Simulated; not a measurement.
Method: DFT PBE, scalar-relativistic, plane waves, PAW. All cells share a 420 eV cutoff and Γ-centred k meshes spaced at most about 0.3 Å⁻¹ (about 0.25 or finer for metals, 2π included). No spin polarisation.

All energies are static (0 K, no zero-point motion).

Two forms of BeZn4O3 were relaxed alike.

A.

```
CELL_PARAMETERS angstrom
3.02287 0.00000 0.00000
-1.51143 2.61788 0.00000
0.00000 0.00000 11.92828
ATOMIC_POSITIONS crystal
Be 0.33333 0.66667 0.20657
Zn 0.33333 0.66667 0.65493
Zn 0.00000 0.00000 0.41346
Zn 0.00000 0.00000 0.99722
Zn 0.66667 0.33333 0.83293
O 0.00000 0.00000 0.57553
O 0.33333 0.66667 0.33912
O 0.00000 0.00000 0.16225
```

B.

```
CELL_PARAMETERS angstrom
2.94723 0.00000 0.00000
0.00000 2.94723 0.00000
0.00000 0.00000 11.22473
ATOMIC_POSITIONS crystal
Be 0.00000 0.00000 0.00000
Zn 0.50000 0.50000 0.19880
Zn 0.50000 0.50000 0.80120
Zn 0.00000 0.50000 0.38251
Zn 0.50000 0.00000 0.61749
O 0.50000 0.00000 0.92289
O 0.00000 0.50000 0.07711
O 0.00000 0.00000 0.50000
```

Question: Which is lower in energy, and by how much?

Answer: A is lower, by 24 meV/atom. A has space group P3m1 (No. 156), 11.8 Å³/atom and no gap on its mesh; B has space group P-4m2 (No. 115), 12.2 Å³/atom and no gap. Counting O atoms around Be and Zn (those within 1.25 times the shortest such distance or 1.15 times the sum of covalent radii, 1.27 where that leaves under three; a plus sign parts nearer from farther groups; the shortest distance is added where it exceeds 1.18 times the sum of covalent radii; a slash parts the counts of unlike sites), A has Be 1+3, Zn 1/3/4/3+3 from 3.5 Å and B has Be 4, Zn 2. The denser one is the lower, and pressure would at first widen the difference. In A, Be has 1 O at 1.58 Å and 3 O at 1.82 Å; Zn on its first site has 3 O at 1.99 Å and 3 Zn at 2.75 Å; O on its first site is surrounded by 4 Zn at 1.93–1.99 Å; 5 more sites not described. In B, around Be lie 4 O at 1.71 Å; Zn on its first site has 2 O at 2.01 Å; O on a site of symmetry 2mm has 2 Be at 1.71 Å and 2 Zn at 2.01 Å; 2 more sites not described. Both come from invented guesses.

The k mesh leaves some 4 meV/atom of noise in the energy of each metallic cell. Cells relaxed within their symmetry can be saddle points.
